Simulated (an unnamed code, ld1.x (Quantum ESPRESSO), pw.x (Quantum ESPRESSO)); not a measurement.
**neodymium: does the PAW potential hold in the solid?**

```
Element                 : Nd (Z = 60)
Generator               : ld1.x (Quantum ESPRESSO) 7.5
Type                    : PAW
Functional              : PBEsol
Relativity              : scalar-relativistic
Frozen core             : [Kr] 4d10
Valence charge          : 14
Reference configuration : 4f3 5s2 5p6 5d0 6s0 6p0 (charge +3)
Partial waves           : 5s (bound): rcut 1.85, rcutus 2.15 bohr; 6s (bound, empty): rcut 1.85, rcutus 2.15 bohr; 5p (bound): rcut 2.70, rcutus 2.95 bohr; 6p (bound, empty): rcut 2.70, rcutus 2.95 bohr; 5d (bound, empty): rcut 2.25, rcutus 2.95 bohr; 5d channel at -1.1 Ry: rcut 2.25, rcutus 2.95 bohr; 4f (bound): rcut 1.20, rcutus 1.70 bohr; 4f channel at -1.75 Ry: rcut 1.20, rcutus 1.70 bohr
Local potential         : all-electron potential smoothed inside 1.80 bohr (lloc = -1)
Core correction         : Bessel-smoothed model core inside 1.20 bohr
Augmentation charge     : PSQ, radius 1.00 bohr
```

Atomic tests: cutoffs needed: 45 Ry and 70 Ry (the cutoffs (Ry, on a coarse ladder) from which the occupation-weighted sum of valence levels, in a spherical-Bessel basis at the reference potential, stays within 10 and 1 mRy of its value at 400 Ry); ghost test: no extra level below or beside the all-electron valence levels (s, p, d, f tested) (spherical-Bessel basis up to 400 Ry, 20 bohr box); configuration tests: 1 of 7 tests not solved or not reliable.

Crystal test: diamond Nd in pw.x 7.5, no spin, 8³ k-points, Fermi–Dirac smearing 0.01 Ry, cutoffs 85/900 Ry. The reference is all-electron LAPW (unnamed code) with the same functional, mesh and smearing; V0 and B0 come from Birch–Murnaghan fits to the pressures at five volumes. Errors are pseudo minus all-electron; Δ is the rms difference of the E(V) curves that follow from these fits, minima aligned, over ±6 % about the mean V0. Mesh and smearing are coarse, so the numbers serve the comparison and aren't converged zero-temperature values; the lattice is a test structure that the element need not adopt. Spin polarisation and strong correlation are left out, which matters for this element.

All-electron: a0 = 5.662 Å (V0 = 22.69 Å³/atom), B0 = 124.6 GPa.

Question: How far does the potential miss the all-electron equation of state?

Answer: mean pressure error (GPa): -4.94; a0 (Å): 5.585; a0 error (%): -1.36; B0 error (%): +7.0; Δ (meV/atom): 25.8. The largest radius (2.95 bohr) exceeds half the bond length (2.32 bohr), so the spheres overlap, which is one possible source of error among others. This is a poor potential for the solid. Atomic configuration tests: 1 of 7 tests not solved or not reliable.

```json
{"V (Å³/atom)": "21.560", "P all-electron (GPa)": "7.27", "P pseudo (GPa)": "1.34"}
{"V (Å³/atom)": "22.128", "P all-electron (GPa)": "3.33", "P pseudo (GPa)": "-2.07"}
{"V (Å³/atom)": "22.695", "P all-electron (GPa)": "-0.04", "P pseudo (GPa)": "-4.94"}
{"V (Å³/atom)": "23.262", "P all-electron (GPa)": "-2.92", "P pseudo (GPa)": "-7.36"}
{"V (Å³/atom)": "23.830", "P all-electron (GPa)": "-5.37", "P pseudo (GPa)": "-9.40"}
```

Question: At the middle volume, how do free energy and pressure move when the wave cutoff is lowered (ecutrho held at 900 Ry)?

Answer:

| cutoff (Ry) | shift of F (meV/atom) | shift of P (GPa) |
| --- | --- | --- |
| 38 | +478.3 | -26.01 |
| 51 | +48.4 | +0.13 |
| 68 | +9.3 | -0.61 |

The run at the middle volume (29 k-points, 16 iterations) took about 3.7 min on one core of a shared host (Neoverse-V1, 32 threads, 247 GiB, load 25).
